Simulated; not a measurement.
# Rb2S: properties of a relaxed candidate

Method: DFT PBE, scalar-relativistic, plane waves, PAW, unless a step names another level.

### Step 1. The structure to begin with

Symmetry: Fm-3m, No. 225, cubic system. The conventional cell has a = 7.826 Å, b = 7.826 Å, c = 7.826 Å, α = 90.00°, β = 90.00°, γ = 90.00°. Around Rb (site symmetry -43m) lie 4 S at 3.39 Å. S (site symmetry m-3m) has 8 Rb at 3.39 Å as nearest neighbours.

Structure file:

```cif
data_structure
_symmetry_space_group_name_H-M 'Fm-3m'
_symmetry_Int_Tables_number 225
_cell_length_a 7.8260
_cell_length_b 7.8260
_cell_length_c 7.8260
_cell_angle_alpha 90.000
_cell_angle_beta 90.000
_cell_angle_gamma 90.000
_cell_volume 479.31
loop_
_atom_site_label
_atom_site_type_symbol
_atom_site_symmetry_multiplicity
_atom_site_Wyckoff_symbol
_atom_site_fract_x
_atom_site_fract_y
_atom_site_fract_z
_atom_site_occupancy
Rb1 Rb 8 c 0.25000 0.25000 0.75000 1
S1 S 4 b 0.50000 0.00000 0.00000 1
```

The cell was relaxed beforehand at this level, starting from a generated guess, and another structure or a mixture of phases may lie lower. At a tolerance of 0.02 Å it has space group Fm-3m (No. 225); it has 39.94 Å³/atom, an uncorrected energy of -1.02 eV/atom over the elements and, on its mesh, gap 1.97 eV.

### Step 2. Seeking the band edges over the whole zone

The input, input.yaml:

```yaml
crystal:
  lattice:
    - [0.0, 3.9130031951, 3.9130031951]
    - [3.9130031951, 0.0, 3.9130031951]
    - [3.9130031951, 3.9130031951, 0.0]
  atoms:
    - { symbol: Rb, position: [0.75, 0.75, 0.75] }
    - { symbol: Rb, position: [0.25, 0.25, 0.25] }
    - { symbol: S, position: [0.5, 0.5, 0.5] }
basis:
  ecutwfc: 420
kpoints:
  mp_grid: { grid: [6, 6, 6] }
  band_path: { path: [VBM, CBM], npoints: 2 }
hamiltonian:
  xc: pbe
scf:
  occupations: { method: gaussian, width: 0.02 }
output:
  forces: false
  stress: false
  eigenvalues: true
checkpoint:
  read: start.run
  write: ck
  compress: false
  write_wavefunctions: false
  write_every: 100000
```

Run with:

```console
> dft run input.yaml --threads 1 --pin off --max-ram 2048MiB --backend cpu --events-out ev --progress --plain --runs-dir out
```

Q: Estimate wall time and peak memory on 1 thread of Arm Neoverse V2, shared host.

About 3.2 s, with a peak of 0.31 GiB.
